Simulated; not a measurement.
## Cell size: Ag started on a Si site in diamond Si, PBEsol

Calculated with an electronic-structure code (density functional theory, PAW, plane waves); no spin–orbit coupling unless a column names it. The same defect in supercells of different size, relaxed with PBEsol. Formation energies against the elements, Fermi level at the valence top; assumed dielectric constant 11.7. The cell of about 128 atoms has the shape of the primitive cell, so its k point is another point of the crystal's zone.

```
charge  atoms    k point  without corrections (eV)  monopole (eV)  alignment (eV)  corrected (eV)  moment (μB)  wall time, shared host (relaxation)
    +1     64  (¼, ¼, ¼)                      1.87           0.16            0.06            2.09  0 (no spin)     79 s on 7 threads of Neoverse-V2
    +1    128  (¼, ¼, ¼)                      1.71           0.13            0.01            1.85  0 (no spin)                 11 s on NVIDIA GB300
     0     64  (¼, ¼, ¼)                      2.24           0.00            0.00            2.24          1.0                7.4 s on NVIDIA GB300
     0    128  (¼, ¼, ¼)                      2.12           0.00            0.00            2.12          1.0                 29 s on NVIDIA GB300
     0    216  (¼, ¼, ¼)                      2.45           0.00            0.00            2.45          1.0                 90 s on NVIDIA GB300
    −1     64  (¼, ¼, ¼)                      2.68           0.16           -0.12            2.72          2.0                  32 s on NVIDIA H100
    −1    128  (¼, ¼, ¼)                      2.64           0.13           -0.05            2.72          2.0                  15 s on NVIDIA H100
```

Q: How far do the cells differ, before and after the corrections?

A: q = +1: 0.16 eV before, 0.24 eV after; q = 0: 0.33 eV; q = −1: 0.04 eV before, 0.00 eV after. What remains can come from the overlap of the defect's states with their images, strain, the one k point and ends in slightly different structures.

The neutral defect shows that image charge isn't the main source of the size dependence. It carries no electrostatic correction, yet its energy falls from 2.24 to 2.12 eV and then rises to 2.45 eV, so the series gives no basis for extrapolation. For the negative charge the corrections close a small gap between two cells, while for the positive charge they widen it. The exact agreement at −1 is therefore probably partly fortuitous and no proof of convergence.

If silver stays substitutional, its 4d shell is full and lies deep, and the electrons near the gap occupy vacancy-like t2 orbitals built from silicon dangling bonds. These orbitals are extended and partly filled, which makes them sensitive to cell shape and to Jahn–Teller distortion. The moment of 2.0 μB at −1 fits four electrons in such a shell with two unpaired. Charge-transition levels should be taken between equal cells, since combining the largest neutral cell with smaller charged ones would carry the neutral scatter straight into the level.
